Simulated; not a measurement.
Method: DFT PBE, scalar-relativistic, plane waves, PAW. All cells share a 420 eV cutoff and Γ-centred k meshes spaced at most about 0.3 Å⁻¹ (about 0.25 or finer for metals, 2π included). No spin polarisation.

Temperature and zero-point effects are left out.

Two forms of Ga2Sn2O3 were relaxed alike.

A.

```
CELL_PARAMETERS angstrom
-4.49336 4.49336 4.49336
4.49336 -4.49336 4.49336
4.49336 4.49336 -4.49336
ATOMIC_POSITIONS crystal
Ga 0.50000 0.00000 0.44849
Ga 0.44849 0.50000 0.00000
Ga 0.00000 0.44849 0.50000
Ga 0.05151 0.05151 0.05151
Sn 0.00000 0.06309 0.50000
Sn 0.06309 0.50000 0.00000
Sn 0.43691 0.43691 0.43691
Sn 0.50000 0.00000 0.06309
O 0.12474 0.37474 0.75000
O 0.25000 0.37526 0.12526
O 0.12526 0.25000 0.37526
O 0.37474 0.75000 0.12474
O 0.37526 0.12526 0.25000
O 0.75000 0.12474 0.37474
```

B.

```
CELL_PARAMETERS angstrom
1.55403 0.89722 14.45325
-1.55403 0.89722 14.45325
0.00000 -1.79444 14.45325
ATOMIC_POSITIONS crystal
Ga 0.69898 0.69898 0.69898
Ga 0.30102 0.30102 0.30102
Sn 0.13440 0.13440 0.13440
Sn 0.86560 0.86560 0.86560
O 0.38232 0.38232 0.38232
O 0.61768 0.61768 0.61768
O 0.00000 0.00000 0.00000
```

Question: Which form is favoured at zero pressure, and by what margin per atom?

Answer: B is lower, by 161 meV/atom. A has space group I2_13 (No. 199), 25.9 Å³/atom and a gap of 1.52 eV on its mesh; B has space group R-3m (No. 166), 17.3 Å³/atom and no gap. Counting O atoms around Ga and Sn (those within 1.25 times the shortest such distance or 1.15 times the sum of covalent radii, 1.27 where that leaves under three; a plus sign parts nearer from farther groups; the shortest distance is added where it exceeds 1.18 times the sum of covalent radii), A has Ga 3, Sn 3 and B has Ga 3+3, Sn 3 from 4.1 Å. Both come from invented guesses.

Weakly bound directions are ill-defined at this level, which has no dispersion term (R-3m), and this can change margins and order among such cells. Kohn–Sham gaps at this level usually fall short of measured ones. Cells relaxed within their symmetry can be saddle points.
